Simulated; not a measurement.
Method: DFT PBE, scalar-relativistic, plane waves, PAW. Several structures of MgTe₅ were relaxed, and the powder pattern of one of them was computed from 10° to 70° in 2θ (λ = 1.5406 Å; lines under 1 % are left out).

Cu Kα1 powder pattern (kinematic, no thermal factors).
```
2θ (°)  relative intensity
 13.00                  12
 16.66                   7
 21.19                 100
 22.61                  26
 26.17                  33
 28.22                  35
 31.19                  18
 33.69                  23
 34.86                  33
 36.26                   2
 38.87                  17
 39.71                  11
 40.96                  11
 43.16                  17
 43.34                  42
 46.18                   8
 48.18                   5
 49.26                  24
 49.42                   2
 51.33                   5
 53.03                   9
 53.39                   8
 53.85                   3
 56.97                   5
 58.37                   8
 58.70                   3
 59.13                   1
 60.08                   5
 61.90                  17
 62.50                   5
 63.73                   4
 65.04                   4
 65.18                   5
 66.96                  11
 68.95                   3
 69.81                   2
```

Question: Which structure gives it?
A.

```
Mg Te
1.0
     0.00000    4.50305    4.50305
     4.50305    0.00000    4.50305
     4.50305    4.50305    0.00000
Mg Te
1 5
Direct
  0.50000 0.50000 0.50000
  0.37487 0.87504 0.87504
  0.87504 0.37487 0.87504
  0.87504 0.87504 0.37487
  0.87504 0.87504 0.87504
  0.25000 0.25000 0.25000
```

B.

```
Mg Te
1.0
     6.41058    0.00000    0.00000
    -3.20529    5.55173    0.00000
     0.00000    0.00000    5.48129
Mg Te
1 5
Direct
  0.00000 0.00000 0.00000
  0.00000 0.50000 0.50000
  0.33333 0.66667 0.00000
  0.66667 0.33333 0.00000
  0.50000 0.00000 0.50000
  0.50000 0.50000 0.50000
```

C.

```
Mg Te
1.0
     7.85722    0.00000    0.00000
    -3.92861    6.80455    0.00000
     0.00000    0.00000    5.31577
Mg Te
1 5
Cartesian
  3.9286 2.2682 2.6579
  6.4374 0.8197 2.6579
  3.9286 5.1651 2.6579
  1.4198 0.8197 2.6579
  3.9286 2.2682 0.0000
  0.0000 4.5364 0.0000
```

Answer: C. Its strongest line, at 2θ = 21.19°, has d = λ/(2 sin θ) = 4.189 Å and is the (1 0 1) reflection of the conventional P-6m2 cell with a = 7.857 Å, c = 5.316 Å. The others have their strongest lines at 33.0° (A); 36.2° (B).

The cells needn't be stable.
